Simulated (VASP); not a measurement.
**Y (an interface model): single point with PBE+D3(BJ)**

Y (an interface model):

```
Y
1.0
     3.64472    0.00000    0.00000
    -1.82236    3.15642    0.00000
     0.00000    0.00000   22.81860
Y
8
Cartesian
  0.0000 0.0000 0.0105
  0.0000 2.1043 2.8523
  0.0000 0.0000 5.6942
  0.0000 2.1043 8.5570
  1.8224 1.0521 11.4198
  0.0000 2.1043 14.2616
  1.8224 1.0521 17.1035
  0.0000 2.1043 19.9663
```

The cell was built by a generator and needn't be a form met in nature.

| Quantity | Value |
| --- | --- |
| Program | VASP 6.6.1 |
| Task | single point |
| Functional | PBE |
| Dispersion | D3(BJ) |
| Potentials or basis | VASP PAW PBE potentials, release 64 (Y_sv) |
| Cutoff | 520 eV |
| k mesh | 15 × 15 × 4 |
| Occupations | methfessel-paxton, width 0.1 eV |
| Spin | no spin polarisation |
| Dipole correction | no |
| Further INCAR settings | ALGO = Normal; EDIFF = 1e-06; NBANDS = 54 |

The pressure is -2.0 GPa and the band gap on the k mesh is none (metal or under the smearing width). The dispersion energy per atom is -0.335 eV.

Forces on the atoms (eV/Å):
```
Y    0.000  0.000  0.002
Y    0.000  0.000  0.000
Y    0.000  0.000 -0.002
Y    0.000  0.000  0.000
Y    0.000  0.000  0.002
Y    0.000  0.000  0.000
Y    0.000  0.000 -0.002
Y    0.000  0.000  0.000
```

Stress tensor (GPa, compression positive):
```
-2.20  0.00  0.00
 0.00 -2.20  0.00
 0.00  0.00 -1.68
```

Levels at points of the mesh, in eV from the Fermi level:
```
           k point  band 41  band 42  band 43  band 44  band 45  band 46  band 47  band 48
(0.00, 0.00, 0.00)     0.62     0.70     0.86     0.94     0.95     1.55     1.55     1.58
(0.00, 0.00, 0.50)     0.68     0.68     0.80     0.80     1.29     1.29     1.59     1.59
```

It took 15 min on 2 MPI ranks on AMD EPYC 7R13 Processor (Zen 3), on a shared host, peak memory 0.89 GiB a rank.
